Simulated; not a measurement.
## Structures of NbAg₃: which is lowest?

Plane-wave DFT with scalar-relativistic PAW potentials, cutoff 420 eV, Γ-centred meshes chosen by cell and gap, Gaussian smearing with energies taken to zero width. Every cell was relaxed (cell and atoms) in a run of its own, within the symmetry of its start. Functional: PBE.

Relaxed structures (starts from databases or built by putting these elements on another compound's sites):
A. Pm-3m, 4 atoms in the computed cell, a = 4.183 Å; sites (symmetry × multiplicity) Nb m-3m × 1, Ag 4/mm.m × 3; start: built
B. Fm-3m, 4 atoms in the computed cell, a = 6.567 Å; sites (symmetry × multiplicity) Nb m-3m × 4, Ag -43m × 8 + m-3m × 4; start: built

Task: Rank them by energy. Could pressure change the order?

Result:
```csv
structure,group,E − E(lowest) (meV/atom),V (Å³/atom),gap on mesh (eV)
B,Fm-3m,0.0,17.70,0.00
A,Pm-3m,219,18.30,0.00
```

B is lowest, 219 meV/atom under A. The lowest is also the densest of these, so pressure wouldn't bring one of the others in at first order. Other structures may lie lower than all of these, and vibrations aren't counted.

Timing: of two timed runs behind this (PBE cell relaxation; inputs of 4 atoms), the shorter took 58 s of wall time and the longer 67 s, on one thread of Intel Xeon Platinum 8259CL (Skylake/Cascade Lake). The hosts were shared, so the times are rough. The program was a development build.
